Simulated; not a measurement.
## Infrared modes and screening in CuLaS2 (ordering on rocksalt)

Perturbation theory with PBEsol in a PAW code on the PBEsol cell, ground state and force constants on a 6×6×6 mesh. Simulation only: spin-unpolarised, and no claim that this is the phase found in nature.

It is trigonal, R-3m (No. 166); conventional cell a = 4.092 Å, c = 16.484 Å, 19.92 Å³ an atom. Cu has 6 S at 2.64 Å; La has 6 S at 2.83 Å; S has 3 Cu at 2.64 Å and 3 La at 2.83 Å.

```yaml
crystal:
  lattice:
    - [2.04616, 1.18135, 5.49478]
    - [-2.04616, 1.18135, 5.49478]
    - [0.00000, -2.36271, 5.49478]
  atoms:
    - { symbol: Cu, position: [0.00000, 0.00000, 0.00000] }
    - { symbol: La, position: [0.50000, 0.50000, 0.50000] }
    - { symbol: S, position: [0.26147, 0.26147, 0.26147] }
    - { symbol: S, position: [0.73853, 0.73853, 0.73853] }
```

Optical modes without the longitudinal term (negative means imaginary):
```
ω (cm⁻¹)  degeneracy  IR intensity, summed over the level ((D/Å)²/amu)
     -99           2                                              6.72
     -62           1                                              1.81
     165           1                                             10.71
     171           2                                             29.53
     208           2                                              0.00
     271           1                                              0.00
```

2 optical levels at Γ are imaginary (99i, 62i cm⁻¹, printed negative). The program warns that the force constants, and all that is formed from them, aren't settled on this k mesh, so whether the cell is unstable needs a finer one. Of the real levels 2 are infrared active, the strongest at 171 cm⁻¹.

The electronic dielectric tensor ε∞ is 10.83 along x and y, 9.63 along z. Born charges, averaged over directions: Cu +1.34, La +4.46, S -2.90 e.

For comparison, on the r2SCAN cell the mean ε∞ is 8.35 with r2SCAN (ground state on 6×6×6; least gap 1.66 eV), 9.49 with PBE (ground state on 6×6×6; least gap 1.46 eV).

Spin-orbit coupling is left out.

Run times: 8 timed runs behind this needed 6.5 s to 5.3 min of wall time each (median 24 s), on 2 threads (processor not recorded). For example: PBE band structure (4 atoms), 6.5 s; PBEsol relaxation (4 atoms), 13 s; r2SCAN single point (4 atoms), 16 s; PBE relaxation (4 atoms), 19 s; r2SCAN relaxation (4 atoms), 29 s; PBEsol phonon run, 2.2 min. The times give a sense of scale, and aren't a controlled comparison. The program was a development build.
